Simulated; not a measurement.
Below is a relaxed structure of LaSi2Ir2. The cell was found from a structure generator's guess, not taken from experiment.

Method: DFT PBE, scalar-relativistic, plane waves, PAW. Cutoff 420 eV, Γ-centred mesh, Gaussian smearing, no spin polarisation.

```yaml
crystal:
  lattice:
    - [4.21860, 0.00000, 0.00000]
    - [0.00000, 4.21860, 0.00000]
    - [0.00000, 0.00000, 10.00827]
  atoms:
    - { symbol: La, position: [0.50000, 0.00000, 0.24343] }
    - { symbol: La, position: [0.00000, 0.50000, 0.75657] }
    - { symbol: Si, position: [0.50000, 0.00000, 0.62777] }
    - { symbol: Si, position: [0.00000, 0.00000, 0.00000] }
    - { symbol: Si, position: [0.00000, 0.50000, 0.37223] }
    - { symbol: Si, position: [0.50000, 0.50000, 0.00000] }
    - { symbol: Ir, position: [0.00000, 0.50000, 0.12613] }
    - { symbol: Ir, position: [0.50000, 0.50000, 0.50000] }
    - { symbol: Ir, position: [0.00000, 0.00000, 0.50000] }
    - { symbol: Ir, position: [0.50000, 0.00000, 0.87387] }
```

The zero of energy is the elements' standard structures at the same level; no fitted shifts are applied.

Task: Find its symmetry and describe it.

Result: P4/nmm (No. 129). Conventional cell: a = 4.219 Å, c = 10.008 Å. La has 8 Ir at 3.21–3.32 Å, 8 Si at 3.22–3.25 Å, 1 Ir at 3.70 Å and 1 Si at 3.85 Å; around Si on a site of symmetry 4mm lie 5 Ir at 2.46–2.47 Å and 4 La at 3.25 Å; Si on a site of symmetry -4m2 has 4 Ir at 2.46 Å, 4 Si at 2.98 Å and 4 La at 3.22 Å; Ir on a site of symmetry 4mm is surrounded by 5 Si at 2.46 Å, 4 La at 3.21 Å and 1 La at 3.70 Å; 1 more site not described.

Task: What is its formation energy per atom?

Result: −1.02 eV/atom.

Task: Is it a metal?

Result: Yes, bands cross the Fermi level on the 8×8×4 mesh.

Task: From what recipe could a structure generator have reached it?

Result: One such recipe: species swapped into a database cell of SrCu2Sb2 (P4/nmm, No. 129). Other recipes can lead to the same cell.

The last run used an 8×8×4 mesh (in the run's order of axes) for its 10-atom cell and Gaussian smearing of 0.10 eV. Spin–orbit coupling, which can matter for Ir, is left out. A structure relaxed within its symmetry needn't be a true minimum. Another cell of the same search, in I4/mmm, lies 16 meV/atom lower, so this cell isn't the stable form at this level.

Wall-clock times, where recorded: PBE single point (10 atoms), 72 s; PBE cell relaxation (3 runs, 5 to 10 atoms), 2.1 to 7.6 min each. They ran on one thread of Intel Xeon at 2.5 GHz (Skylake/Cascade Lake). Launch command: `dft run input.yaml --threads 1 --pin off --max-ram 2560MiB --backend cpu --events-out ev --progress --plain --runs-dir out`. This isn't a like-for-like benchmark. The hosts were shared, and the program was a development build.
